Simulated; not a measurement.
# EuF₂ (CdI2-type structure)

Computed with an electronic-structure code (plane waves, PAW, 420 eV cutoff): PBE, scalar-relativistic, collinear spin, Γ-centred 10×10×8 mesh, 0.05 eV Gaussian smearing. The datasets are the program's generated set soft_2.

```
CELL_PARAMETERS angstrom
3.91082 0.00000 0.00000
-1.95541 3.38687 0.00000
0.00000 0.00000 5.17266
ATOMIC_POSITIONS crystal
Eu 0.00000 0.00000 0.00000
F 0.33333 0.66667 0.18749
F 0.66667 0.33333 0.81251
```

This is a trial structure; measured cells of the compound in the Crystallography Open Database are in space group Fm-3m.

Magnetic state: ferromagnetic, site spin moments Eu 6.69 μB.

The run above is the reference. The same cell was run again with other input settings; several of them aren't fit for production, so the rows show the settings' effect and aren't properties of the material.

| keys changed | outcome | ΔE (meV/atom) | P (GPa) | gap on the mesh (eV) | cell moment (μB) | largest force component (eV/Å) | SCF iterations | rough core-seconds | new warnings |
| --- | --- | --- | --- | --- | --- | --- | --- | --- | --- |
| none (reference) | converged | 0.0 | 0.0 | metal | 6.98 | 0.003 | – | – | – |
| scf.lower_state_search: "off" | converged | 0.0 | 0.0 | metal | 6.98 | 0.003 | 17 | 70 | – |

ΔE is the energy with the smearing extrapolated to zero. It is left out where the change alters the Hamiltonian or the spin treatment. The varied runs start from atomic densities (corrected by the program's trained start where that serves), with the default search for lower states unless a row changes it, while the reference went on from a saved state, so a magnet may end in another state whatever the setting.

Q: What happens with these changes: basis.ecutwfc: 420 → "18.4 Ry"?

A: outcome converged, ΔE (meV/atom) 2332.2, P (GPa) 1.3, gap on the mesh (eV) metal, cell moment (μB) 6.99, largest force component (eV/Å) 0.045, SCF iterations 12, rough core-seconds 24, new warnings cutoff below recommended.

Of the reference: Semilocal functionals without a Hubbard U often give a metal, as here, for f-electron compounds that are insulators. No spin–orbit coupling, a notable omission for heavy elements. The run wasn't fully tested for a lower electronic state. Site moments are of spin, integrated over atomic spheres.
